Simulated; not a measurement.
**Al2InN3: the band gap up the ladder of functionals**

The task here is to estimate one member of a computed series from the others.

The runs shown are made with an electronic-structure code. PAW datasets, plane waves. No spin polarisation and no zero-point or thermal motion; the cell was built from a prototype and may be hypothetical.

### Starting point

The cell was relaxed beforehand with r2SCAN.

It is trigonal, P3m1 (No. 156); conventional cell a = 3.227 Å, c = 8.024 Å, 12.06 Å³ an atom. Near Al stand 4 N at 1.85–1.96 Å; near Al stand 4 N at 1.89–1.95 Å; near In stand 4 N at 2.08–2.18 Å; near N stand 4 Al at 1.89–1.96 Å; near N stand 3 Al at 1.95 Å and 1 In at 2.18 Å.

As a file:

```xyz
6
Lattice="3.2267 0.0000 0.0000 -1.6133 2.7944 0.0000 0.0000 0.0000 8.0239" Properties=species:S:1:pos:R:3 pbc="T T T"
Al    0.0000    0.0000   -0.0810
Al    1.6133    0.9315    5.4550
In    0.0000    1.8629    2.7000
N     1.6133    0.9315    7.3414
N     0.0000    1.8629    4.8770
N     0.0000    0.0000    1.7732
```

Set-up of the first run:

Contents of input.yaml:

```yaml
crystal:
  lattice:
    - [3.2266880296, 0.0, 0.0]
    - [-1.6133440148, 2.7943938038, 0.0]
    - [0.0, 0.0, 8.0238727385]
  atoms:
    - { symbol: Al, position: [0.0, 0.0, -0.0100934918] }
    - { symbol: Al, position: [0.6666666667, 0.3333333333, 0.6798428379] }
    - { symbol: In, position: [0.3333333333, 0.6666666667, 0.3364989805] }
    - { symbol: "N", position: [0.6666666667, 0.3333333333, 0.9149471461] }
    - { symbol: "N", position: [0.3333333333, 0.6666666667, 0.6078091101] }
    - { symbol: "N", position: [0.0, 0.0, 0.2209954173] }
kpoints:
  mp_grid: { grid: [12, 12, 4] }
  band_path:
    path:
      - [[0.0, 0.0, 0.0], [0.5, -1.716300315177e-17, -3.570783298554e-33], [0.3333333333333, 0.3333333333333, -7.039421653353e-33], [0.0, 0.0, 0.0], [-8.507869634037e-53, 4.193757412653e-50, 0.5], [0.5, -1.716300315177e-17, 0.5], [0.3333333333333, 0.3333333333333, 0.5], [-8.507869634037e-53, 4.193757412653e-50, 0.5]]
      - [[0.5, -1.716300315177e-17, 0.5], [0.5, -1.716300315177e-17, -3.570783298554e-33]]
      - [[0.3333333333333, 0.3333333333333, 0.5], [0.3333333333333, 0.3333333333333, -7.039421653353e-33]]
    npoints: 10
hamiltonian:
  xc: pbe
scf:
  occupations: { method: fermi_dirac, width: 0.02 }
  n_extra_bands: 5
output:
  forces: true
  stress: true
  eigenvalues: true
  write_density: true
  write_potential: true
  elf: true
  volumetric_format: npy
```

Command:

```bash
$ dft run input.yaml --threads 4 --pin off --max-ram 6451MiB --backend cpu --events-out ev --progress --plain --runs-dir out
```

Steps of the session up to this table: Band structure with PBE; Single point with r2SCAN; HSE06 at the same geometry; Single point with PBE+SOC; PBE0.

One table of the session follows, with a row left open; its other results are not shown here.

| level | gap (eV) |
| --- | --- |
| PBE | 1.20 |
| r2SCAN | ? |
| HSE06 | 2.32 |
| PBE+SOC | 1.20 |
| PBE0 | 3.03 |

**Question.** Estimate the row for r2SCAN.

The run gave: gap (eV): 1.59. In the column «gap (eV)» it lies between PBE+SOC (1.20) and HSE06 (2.32).

Meshes: PBE 12×12×4, r2SCAN 12×12×4, HSE06 6×6×2, PBE+SOC 12×12×4, PBE0 6×6×2

In words: The gap runs from 1.20 eV (PBE+SOC) to 3.03 eV (PBE0). Against HSE06, PBE is short by 1.12 eV, at 52 % of it, and r2SCAN 69 %. PBE0 lies 0.70 eV above HSE06, which differs from it by screening the long-range exchange.

Limits of these values: Warnings in the runs' records: stress scf threshold loose, stress exchange threshold loose.

Run times: 5 timed runs behind this (inputs of 6 atoms) took 5.3 to 51 s of wall time each (median 29 s), on 4 threads of Arm Neoverse V1. Among them: PBE band structure, 5.3 s; r2SCAN single point, 9.6 s; HSE06 single point, 48 s; PBE0 single point, 51 s. The times give a sense of scale, and aren't a controlled comparison. The hosts were shared, so the times are rough. The program was a development build.
